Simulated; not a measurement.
The guess for In₃Te₅ was proposed by analogy with related compounds (I4/m, No. 87). Its size is a guess.

```cif
data_structure
_symmetry_space_group_name_H-M 'I4/m'
_symmetry_Int_Tables_number 87
_cell_length_a 8.3000
_cell_length_b 8.3000
_cell_length_c 6.9000
_cell_angle_alpha 90.000
_cell_angle_beta 90.000
_cell_angle_gamma 90.000
_cell_volume 475.34
loop_
_atom_site_label
_atom_site_type_symbol
_atom_site_symmetry_multiplicity
_atom_site_Wyckoff_symbol
_atom_site_fract_x
_atom_site_fract_y
_atom_site_fract_z
_atom_site_occupancy
In1 In 4 d 0.00000 0.50000 0.25000 1
In2 In 2 b 0.00000 0.00000 0.50000 1
Te1 Te 8 h 0.32000 0.82000 0.50000 1
Te2 Te 2 a 0.00000 0.00000 0.00000 1
```

These are results of DFT PBE, scalar-relativistic, plane waves, PAW, not measurements. Cutoff 420 eV, Gaussian smearing, Γ-centred meshes. Cell and atoms relax first on a coarse mesh, the cell is then made exact in the group found at 0.06 to 0.08 Å, and last on a converged mesh; the steps can't lower the symmetry of their start. No spin polarisation.

A guess keeps its type if space group and coordination stay and the shape of the cell changes little (axis ratios within about 15 %, angles within 6°); the volume may change.

Problem. Does it keep its structure type, or change into something else?

Solution. It keeps its type. The symmetry stays I4/m (No. 87). The volume per atom grows by 17.5 %, from 29.7 to 34.9 Å³. The shortest distance goes from 2.73 Å (In–Te) to 2.88 Å (In–Te). The ratio c/a of the conventional cell changes by a factor of 0.98. Counting neighbours within 15 % of an atom's shortest distance, the start has In 4/6, Te 4/6 and the end In 4/6, Te 4/6.

The last run used a 6×6×6 mesh for its 8-atom cell and Gaussian smearing of 0.10 eV. These runs have no spin–orbit coupling, which can matter for Te. An odd number of electrons in the primitive cell allows no gap without spin; a larger cell or a magnetic state could open one. The cell is a metal run without spin; a magnetic state may lie lower. Symmetry constrained the relaxation, so the result can be a saddle point.

In counts of neighbours, a slash parts the counts of unlike sites.

Cost: of two of the runs behind this (PBE cell relaxation; inputs of 8 atoms), the shorter took 42 s of wall time and the longer 4.4 min, on one thread of Arm Neoverse V1. Launch command: `dft run input.yaml --threads 1 --pin off --max-ram 2560MiB --backend cpu --events-out ev --progress --plain --runs-dir out`. The hosts were shared, so the times are rough. The program was a development build.
